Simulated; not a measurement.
Structure: Al2BSb3, ordered on the zincblende lattice (Imm2) with 6 atoms a cell, at its r2SCAN minimum. The symmetry is Imm2 (No. 44, orthorhombic); conventional cell a = 4.111 Å, b = 12.466 Å, c = 5.946 Å, 25.39 Å³ an atom. Around B lie 4 Sb at 2.29–2.41 Å; around Sb lie 2 B at 2.41 Å and 2 Al at 2.68 Å; around Al lie 4 Sb at 2.64–2.68 Å; around Sb lie 1 B at 2.29 Å and 3 Al at 2.64–2.67 Å.

```yaml
crystal:
  lattice:
    - [-2.05551, 6.23303, 2.97280]
    - [2.05551, -6.23303, 2.97280]
    - [2.05551, 6.23303, -2.97280]
  atoms:
    - { symbol: B, position: [0.00423, 0.00423, 0.00000] }
    - { symbol: Sb, position: [0.79335, 0.29335, 0.50000] }
    - { symbol: Al, position: [0.66453, 0.00122, 0.66332] }
    - { symbol: Sb, position: [0.37591, 0.22499, 0.15091] }
    - { symbol: Al, position: [0.33790, 0.00122, 0.33668] }
    - { symbol: Sb, position: [0.07408, 0.22499, 0.84909] }
```

4 runs of the program on this cell differ in the functional (and in the settings that go with it). Levels are in eV from each run's valence top; v1 is the last filled band, c1 the first empty one.

Run A, mean stress +1.1 GPa (compression positive):

| point | v4 | v3 | v2 | v1 | c1 | c2 |
| --- | --- | --- | --- | --- | --- | --- |
| Γ | -1.52 | -0.40 | -0.30 | 0.00 | 0.53 | 1.75 |
| X | -2.31 | -2.08 | -0.74 | -0.35 | 0.51 | 0.81 |
| F₀ | -3.04 | -2.73 | -2.39 | -1.66 | 0.94 | 1.01 |
| Λ₀ | -1.54 | -1.11 | -1.10 | -0.75 | 0.24 | 1.40 |
| R | -2.84 | -2.67 | -1.44 | -1.34 | 0.83 | 2.71 |
| W | -2.68 | -2.66 | -1.76 | -1.75 | 1.74 | 1.77 |

Run B, mean stress 0.0 GPa (compression positive):

| point | v4 | v3 | v2 | v1 | c1 | c2 |
| --- | --- | --- | --- | --- | --- | --- |
| Γ | -1.61 | -0.40 | -0.31 | 0.00 | 0.75 | 2.15 |
| X | -2.43 | -2.14 | -0.76 | -0.38 | 0.70 | 1.04 |
| F₀ | -3.18 | -2.85 | -2.52 | -1.75 | 1.18 | 1.22 |
| Λ₀ | -1.59 | -1.17 | -1.16 | -0.81 | 0.41 | 1.67 |
| R | -2.97 | -2.77 | -1.51 | -1.41 | 1.14 | 3.01 |
| W | -2.78 | -2.74 | -1.84 | -1.84 | 1.98 | 2.12 |

Run C, mean stress -0.5 GPa (compression positive):

| point | v4 | v3 | v2 | v1 | c1 | c2 |
| --- | --- | --- | --- | --- | --- | --- |
| Γ | -1.68 | -0.40 | -0.29 | 0.00 | 1.18 | 2.51 |
| X | -2.48 | -2.17 | -0.79 | -0.39 | 1.09 | 1.34 |
| F₀ | -3.30 | -2.94 | -2.59 | -1.78 | 1.47 | 1.55 |
| Λ₀ | -1.61 | -1.19 | -1.17 | -0.83 | 0.79 | 2.00 |
| R | -3.07 | -2.86 | -1.53 | -1.42 | 1.45 | 3.39 |
| W | -2.87 | -2.83 | -1.88 | -1.87 | 2.37 | 2.44 |

Run D, mean stress -0.7 GPa (compression positive):

| point | v4 | v3 | v2 | v1 | c1 | c2 |
| --- | --- | --- | --- | --- | --- | --- |
| Γ | -1.72 | -0.38 | -0.27 | 0.00 | 1.83 | 3.16 |
| X | -2.52 | -2.21 | -0.81 | -0.40 | 1.75 | 1.98 |
| F₀ | -3.35 | -2.98 | -2.62 | -1.80 | 2.11 | 2.20 |
| Λ₀ | -1.61 | -1.22 | -1.16 | -0.85 | 1.43 | 2.65 |
| R | -3.12 | -2.91 | -1.55 | -1.44 | 2.08 | 4.06 |
| W | -2.92 | -2.88 | -1.90 | -1.90 | 3.02 | 3.09 |

Question: Match the runs to PBE, r2SCAN, HSE06, PBE0.

Answer: A is PBE, B is r2SCAN, C is HSE06, D is PBE0. In order of the gap: PBE 0.21, r2SCAN 0.37, HSE06 0.76, PBE0 1.39 eV. The stress vanishes for r2SCAN, which relaxed the cell.

Spin-unpolarised throughout. Whether this structure exists isn't addressed.

No spin-orbit coupling is included; it can move band edges with weight on the heavy atoms by tenths of an eV.

The stress of a hybrid is loosely converged in these runs.

Wall-clock times with 6 atoms in the input: PBE band structure, 25 s; r2SCAN single point, 32 s; r2SCAN relaxation, 1.9 min; PBE relaxation, 2 min; HSE06 single point, 3.1 min; PBE0 single point, 3.4 min. They ran on 4 threads of Arm Neoverse V1. Launch command: `dft run input.yaml --threads 4 --pin off --max-ram 6451MiB --backend cpu --events-out ev --progress --plain --runs-dir out`. Each time covers all that its run computed. The hosts were shared, so the times are rough. The program was a development build.
